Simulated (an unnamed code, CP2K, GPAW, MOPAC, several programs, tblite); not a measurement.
## In2GaP3 (ordering on zincblende) from semi-empirical methods to plane-wave DFT

An ordered 6-atom cell of In2GaP3 on the zincblende lattice (P3m1), relaxed with r2SCAN in the unnamed code, was computed with several methods. It is trigonal, P3m1 (No. 156); a = 4.071 Å, c = 10.000 Å in the conventional setting, 23.92 Å³ an atom. Ga is surrounded by 4 P at 2.36–2.46 Å; In is surrounded by 4 P at 2.52–2.56 Å; In is surrounded by 4 P at 2.52–2.54 Å; P is surrounded by 3 Ga at 2.46 Å and 1 In at 2.56 Å; P is surrounded by 4 In at 2.52–2.54 Å; P is surrounded by 1 Ga at 2.36 Å and 3 In at 2.52 Å. No spin polarisation. The prototype was imposed, so other structures may be more stable.

```cif
data_structure
_symmetry_space_group_name_H-M 'P3m1'
_symmetry_Int_Tables_number 156
_cell_length_a 4.0706
_cell_length_b 4.0706
_cell_length_c 9.9997
_cell_angle_alpha 90.000
_cell_angle_beta 90.000
_cell_angle_gamma 120.000
_cell_volume 143.49
loop_
_atom_site_label
_atom_site_type_symbol
_atom_site_symmetry_multiplicity
_atom_site_Wyckoff_symbol
_atom_site_fract_x
_atom_site_fract_y
_atom_site_fract_z
_atom_site_occupancy
Ga1 Ga 1 a 0.00000 0.00000 0.00091 1
In1 In 1 c 0.66667 0.33333 0.67367 1
In2 In 1 b 0.33333 0.66667 0.32749 1
P1 P 1 c 0.66667 0.33333 0.92956 1
P2 P 1 b 0.33333 0.66667 0.58186 1
P3 P 1 a 0.00000 0.00000 0.23652 1
```

Gaps and times are for a single point on this cell; volume and bulk modulus come from each method's own relaxation or energy curve at fixed shape, which is too stiff where a cell has free coordinates or axes. Times are rough, from shared hosts (Arm Neoverse V1), and each method has its own mesh and cell size. A double dagger marks a value from a curve with shape and coordinates held. PM7 (MOPAC) and PM6 (MOPAC): levels, charges or heat of formation failed a check of plausibility, so no values are given. PM6 (MOPAC), PM7 (MOPAC), GFN2-xTB (tblite) treat a cluster of cells at its zone centre, which samples few k points: where these miss a band edge, the gap comes out too large for that reason alone. Gaps from k meshes are read at a limited set of points (mesh, symmetry points, PBE's band edges), so each method's own least gap may be somewhat smaller. xTB and the PM methods were fitted mostly to molecules, and can miss a solid's gap by electronvolts. Minimal bases can be far off for gaps. GLLB-SC's gap includes the derivative discontinuity. d marks a direct gap, i an indirect one (no mark: not told apart), a dash a value that wasn't computed or didn't pass its checks.

| method | kind | gap (eV) | own volume (Å³/atom) | bulk modulus (GPa) | atoms computed | processor time |
| --- | --- | --- | --- | --- | --- | --- |
| PM7 (MOPAC) | semi-empirical | – | – | – | 54 | – |
| light PBE (260 eV, its own mesh) | light plane-wave | 0.60 d | – | – | 6 | 4.8 s |
| GFN2-xTB (tblite) | tight binding | 0.73 | – | – | 54 | – |
| PM6 (MOPAC) | semi-empirical | – | – | – | 54 | – |
| PBE/SZV (CP2K) | small basis | 0.92 d | – | – | 6 | – |
| PBE | semilocal | 0.56 d | 24.57 | 64‡ | 6 | 42 s |
| PBE/DZVP (CP2K) | small basis | 0.53 d | – | – | 6 | – |
| GLLB-SC (GPAW) | model potential | 1.26 | – | – | 6 | – |
| r2SCAN | semilocal | 0.95 d | 23.92 | 74‡ | 6 | 83 s |

Against r2SCAN (0.95 eV) the nearest gap at the points sampled is that of PBE/SZV (CP2K) (-0.03 eV) and the farthest that of PBE/DZVP (CP2K) (-0.42 eV). r2SCAN is only a yardstick of convenience: semilocal gaps usually lie below measured ones, which GLLB-SC and hybrids aim to mend.

Runs without a result: GFN1-xTB (tblite) (single point).

The runs are scalar-relativistic, without spin-orbit coupling.
